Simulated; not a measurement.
## Structures of W$_{3}$Au: which is lowest?

Plane-wave DFT with scalar-relativistic PAW potentials, cutoff 420 eV, Γ-centred meshes chosen by cell and gap, Gaussian smearing with energies taken to zero width. Every cell was relaxed (cell and atoms) in a run of its own, within the symmetry of its start. Functional: PBE.

Relaxed structures (starts from databases or built by putting these elements on another compound's sites):
A. Pm-3m, 4 atoms in the computed cell, a = 4.017 Å; sites (symmetry × multiplicity) W 4/mm.m × 3, Au m-3m × 1; start: built
B. Fm-3m, 4 atoms in the computed cell, a = 6.424 Å; sites (symmetry × multiplicity) W -43m × 8 + m-3m × 4, Au m-3m × 4; start: built

Rank them by energy. Could pressure change the order?

| structure | group | E − E(lowest) (meV/atom) | V (Å³/atom) | gap on mesh (eV) |
| --- | --- | --- | --- | --- |
| A | Pm-3m | 0.0 | 16.20 | 0.00 |
| B | Fm-3m | 253 | 16.57 | 0.00 |

A is lowest, 253 meV/atom under B. The lowest is also the densest of these, so pressure wouldn't bring one of the others in at first order. Other structures may lie lower than all of these, and vibrations aren't counted.

Spin-orbit coupling is left out, which matters for the bands of heavy elements.

Cost: of two timed runs behind this (PBE cell relaxation; inputs of 4 atoms), the shorter took 17 s of wall time and the longer 23 s, on one thread of Intel Xeon 6975P-C (Granite Rapids). Launch command: `dft run input.yaml --threads 1 --pin off --max-ram 2560MiB --backend cpu --events-out ev --progress --plain --runs-dir out`. The hosts were shared with other jobs. The program was a development build.
